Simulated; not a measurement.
## Notes on KCoF$_{3}$

```xyz
5
Lattice="4.0822 0.0000 0.0000 0.0000 4.0822 0.0000 0.0000 0.0000 4.0822" Properties=species:S:1:pos:R:3 pbc="T T T"
Co    0.0000    0.0000    0.0000
F     2.0411    0.0000    0.0000
F     0.0000    2.0411    0.0000
F     0.0000    0.0000    2.0411
K     2.0411    2.0411    2.0411
```

The numbers come from plane-wave PAW DFT: PBE, with U_eff = 4.28 eV on Co d (all-electron-ortho-atomic projectors), collinear spin, 420 eV, 6×6×6 Γ-centred k points, fermi-dirac occupations (width 0.1 eV). Nothing was relaxed.

Magnetic state (reached from a saved solution, and it need not be the lowest): Co1 up.

Question: Describe some of the short contacts.

Answer: Co–F at 2.04 Å: least valence density 0.43 e/Å³ and ELF 0.09 there. K–F at 2.89 Å: least valence density 0.07 e/Å³ and ELF 0.02 there, a closed-shell (ionic or weak) contact. Both are smooth PAW fields, read partly inside the augmentation spheres.

Question: Is the cell too large or too small?

Answer: The pressure is 3.8 GPa (compression positive), so with the atoms held at these fractions the cell would first expand.

Question: How large are the moments?

Answer: Co1 +2.80 μB of spin moment in Bader basins; net size 3.00 μB a cell.

Question: Which element gives electrons and which takes them?

Answer: Bader charges in e: K +0.88, Co +1.51, F -0.80. In the mean Co gives up most and F takes most.

Question: Are the atoms at rest?

Answer: The forces vanish by the symmetry of the sites.

Question: What is the character of the valence top and the conduction bottom?

Answer: Within 0.7 eV of the edges, the states project mainly on Co d (64 %) and F p (35 %) below the gap and on Co d (96 %) above it.

Question: What is the band gap?

Answer: The gap is 3.48 eV, indirect or between spins (the least direct gap found is 4.37 eV). A semilocal functional usually gives too small a gap.

Origin: a known structure type with other elements, at an estimated volume, so it need not be a known compound. Caveats: gaps of Fe, Co and Ni magnets come out low on these datasets.

The run behind this (5 atoms in its input) took 2.3 min on one thread (processor not recorded). The program was a development build.
